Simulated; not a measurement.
The calculation used DFT PBE, scalar-relativistic, plane waves, PAW. All cells share a 420 eV cutoff and Γ-centred k meshes spaced at most about 0.3 Å⁻¹ (about 0.25 or finer for metals, 2π included). Spin is collinear in cells that carry moments; the others ran without spin or lost their moments.

These are static total energies at zero pressure.

Two forms of Sc2TaF3 were relaxed alike.

1. (parallel moments up to 2.0 μB)

```cif
data_structure
_symmetry_space_group_name_H-M 'P-3m1'
_symmetry_Int_Tables_number 164
_cell_length_a 5.0889
_cell_length_b 5.0889
_cell_length_c 5.4532
_cell_angle_alpha 90.000
_cell_angle_beta 90.000
_cell_angle_gamma 120.000
_cell_volume 122.30
loop_
_atom_site_label
_atom_site_type_symbol
_atom_site_symmetry_multiplicity
_atom_site_Wyckoff_symbol
_atom_site_fract_x
_atom_site_fract_y
_atom_site_fract_z
_atom_site_occupancy
Sc1 Sc 2 d 0.66667 0.33333 0.24817 1
Ta1 Ta 1 b 0.00000 0.00000 0.50000 1
F1 F 3 e 0.50000 0.00000 0.00000 1
```

2. (no moments)

```cif
data_structure
_symmetry_space_group_name_H-M 'Cmmm'
_symmetry_Int_Tables_number 65
_cell_length_a 4.0919
_cell_length_b 15.2432
_cell_length_c 2.9829
_cell_angle_alpha 90.000
_cell_angle_beta 90.000
_cell_angle_gamma 90.000
_cell_volume 186.05
loop_
_atom_site_label
_atom_site_type_symbol
_atom_site_symmetry_multiplicity
_atom_site_Wyckoff_symbol
_atom_site_fract_x
_atom_site_fract_y
_atom_site_fract_z
_atom_site_occupancy
Sc1 Sc 4 j 0.00000 0.34935 0.50000 1
Ta1 Ta 2 a 0.00000 0.00000 0.00000 1
F1 F 4 j 0.50000 0.28960 0.50000 1
F2 F 2 b 0.50000 0.00000 0.00000 1
```

**Question.** Which would you expect to be lower, and how large is the difference?

**Answer.** Cell 2 is lower, by 225 meV/atom. Cell 1 has space group P-3m1 (No. 164), 20.4 Å³/atom and no gap on its mesh; cell 2 has space group Cmmm (No. 65), 15.5 Å³/atom and no gap. Counting F atoms around Sc and Ta (those within 1.25 times the shortest such distance or 1.15 times the sum of covalent radii; the shortest distance is added where it is long for a bond), cell 1 has Sc 3, Ta 12 from 3.7 Å and cell 2 has Sc 3, Ta 2. Their magnetic states differ too. The denser one is the lower, and pressure would at first widen the difference. Both come from invented guesses.

Spin–orbit coupling, which can matter for Ta, is left out. Another magnetic order may lie lower. Cells relaxed within their symmetry can be saddle points.
